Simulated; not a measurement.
The elements of this relaxed trial crystal are hidden behind letters.

```
lattice vectors (Å)
   4.4864    0.0000    0.0000
  -0.6606    4.5367    0.0000
  -0.8093   -0.7897    8.3833
fractional positions
X 0.8340 0.1920 0.2048
X 0.1660 0.8080 0.7952
X 0.8526 0.7262 0.4505
X 0.2150 0.3228 0.9636
X 0.1474 0.2738 0.5495
X 0.7850 0.6772 0.0364
Z 0.4201 0.5298 0.3043
Z 0.5799 0.4702 0.6957
Q 0.5056 0.4046 0.1534
Q 0.8864 0.5289 0.6525
Q 0.1136 0.4711 0.3475
Q 0.4944 0.5954 0.8466
```

The calculation used DFT PBE, scalar-relativistic, plane waves, PAW. Cutoff 420 eV, Γ-centred 8×8×4 mesh (12-atom cell), Gaussian smearing of 0.02 eV, no spin polarisation.

- Space group: P-1 (No. 2)
- Conventional cell: a = 4.486 Å, b = 4.585 Å, c = 8.459 Å, α = 94.5°, β = 95.5°, γ = 98.3°
- Volume per atom: 14.22 Å³
- Density: 2.33 g/cm³
- Energy over the elements: −0.379 eV/atom
- Gap on the 8×8×4 mesh of the 12-atom cell: 0.29 eV

Energies are uncorrected and count from the elements' standard states at the same level.

**Question.** X is a p-block element of period 3, Z is a p-block element of period 2 and Q is a p-block element of period 2. Which elements are they?

**Answer.** X = Al, Z = B, Q = N, so the formula is Al3BN2. Density times volume gives a mean mass of 2.33 × 14.22/1.6605 = 20.0 u per atom, and this set has 20.0 u. Al on its first site has 2 N at 1.92 Å; B is surrounded by 2 N at 1.45–1.47 Å and 1 Al at 2.23 Å; around N on its first site lie 1 B at 1.47 Å and 3 Al at 1.92–2.02 Å; 3 more sites not described. Other sets within the hints have nearly the same mass, so mass alone doesn't settle it; this one was computed.

Kohn–Sham gaps at this level usually fall short of measured ones. This cell was reached by moving the atoms of another relaxed cell at random and relaxing again, last within the group found; it had no such test of its own. Another cell of Al3BN2 relaxed alike, in P-3m1, lies 213 meV/atom lower, so this cell isn't the stable form at this level.

Wall-clock times, where recorded: PBE single point (2 runs, 12 atoms), 17 to 36 s each; PBE cell relaxation (3 runs, 6 to 12 atoms), 67 s to 8.9 min each. They ran on one thread of Intel Xeon at 2.7 GHz. Launch command: `dft run input.yaml --threads 1 --pin off --max-ram 2560MiB --backend cpu --events-out ev --progress --plain --runs-dir out`. This isn't a like-for-like benchmark. The hosts were shared, so the times are rough. The program was a development build.
